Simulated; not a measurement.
Method: DFT PBE, scalar-relativistic, plane waves, PAW. Settings of the last relaxation (8-atom cell): 420 eV, 8×8×4 k points, Gaussian smearing of 0.10 eV, no spin polarisation.

Formation energies are uncorrected and count from the elements' standard states at the same level.

Question: Give a relaxed trial structure of a monoclinic metal that holds Cl and 1 more element, with a formation energy near −0.34 eV/atom and a density near 3.46 g/cm³, in a cell of 8 atoms. Its symmetry should be C2 (No. 5).

Answer: RhCl₃, space group C2 (No. 5). Rh on its first site has 6 Cl at 2.29–2.49 Å; Rh on its second site is surrounded by 6 Cl at 2.37–2.45 Å; Cl on its first site is surrounded by 1 Rh at 2.29 Å and 1 Rh at 2.49 Å; Cl on its second site has 2 Rh at 2.37–2.45 Å; 1 more site not described.

```
Rh Cl
1.0
     3.36383   -3.24611    0.00000
     3.36383    3.24611    0.00000
    -0.52379    0.00000    9.19337
Rh Cl
2 6
Direct
  0.49540 0.50460 0.50000
  0.54310 0.45690 0.00000
  0.96865 0.59813 0.47457
  0.05026 0.37945 0.94737
  0.39119 0.46807 0.24530
  0.53193 0.60881 0.75470
  0.40187 0.03135 0.52543
  0.62055 0.94974 0.05263
```

- Volume per atom: 25.10 Å³
- Density: 3.46 g/cm³
- Formation energy: −0.34 eV/atom
- Gap on the 8×8×4 mesh of the 8-atom cell: 0.05 eV by band count, less than the smearing, so the run treats it as a metal

The structure comes from a generated guess, relaxed at this level; another structure or a mixture of phases may lie lower. The answer needn't be unique; the calculation gave this one.

This cell was reached by moving the atoms of another relaxed cell at random and relaxing again, last within the group found; it had no such test of its own.

Wall-clock times with 8 atoms in the input, where recorded: PBE single point (3 runs), 4.2 to 24 s each; PBE cell relaxation, 3 min. They ran on one thread of Intel Xeon 6975P-C (Granite Rapids). Launch command: `dft run input.yaml --threads 1 --pin off --max-ram 2560MiB --backend cpu --events-out ev --progress --plain --runs-dir out`. Each time covers all that its run computed. The hosts were shared, and the program was a development build.
